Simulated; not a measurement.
Relaxing P₂W

Theory: DFT PBE, scalar-relativistic, plane waves, PAW. Cutoff 420 eV, Γ-centred k mesh, Gaussian smearing, no spin polarisation in the final step.

The start is a random cell of P₂W with space group Cmcm (No. 63), drawn with lower limits on the distances.

```
P W
1.0
     3.57348   -2.37248    0.00000
     3.57348    2.37248    0.00000
     0.00000    0.00000    6.01407
P W
4 2
Cartesian
  5.4724 0.5931 4.5106
  1.6746 0.5931 4.5106
  5.4724 -0.5931 1.5035
  1.6746 -0.5931 1.5035
  3.5735 0.0000 3.0070
  3.5735 0.0000 0.0000
```

Cell and atoms relax at zero pressure; the relaxation can't lower the symmetry of the start. After a coarse first stage the cell is made exact in the group found at 0.06 Å.

Formation energies are uncorrected and refer to the elements' standard structures at the same level.

(1) What does it relax into?

(2) What are its volume, energy, density and gap?

Answers

(1) It ends in Cmmm (No. 65). Conventional cell: a = 4.946 Å, b = 6.562 Å, c = 3.026 Å. P has 2 P at 2.47 Å and 4 W at 2.55 Å; W is coordinated by 8 P at 2.55 Å and 2 W at 3.03 Å.

```
P W
1.0
     2.47282   -3.28116    0.00000
     2.47282    3.28116    0.00000
     0.00000    0.00000    3.02603
P W
2 1
Direct
  0.00000 0.50000 0.50000
  0.50000 0.00000 0.50000
  0.50000 0.50000 0.00000
```

(2) The volume per atom is 16.37 Å³, the density is 8.31 g/cm³ and the energy over the elements is 0.37 eV/atom. The gap on the 12×12×16 mesh is 0 eV (a metal).

The final run used a 12×12×16 mesh on its 3-atom cell and 0.10 eV smearing. For metals, differences of a few meV/atom aren't resolved. Spin–orbit coupling is left out. A structure relaxed within its symmetry needn't be a true minimum.

Cost: 2 runs of about 3.1 core-minutes in all, on Arm Neoverse V1 (shared hosts).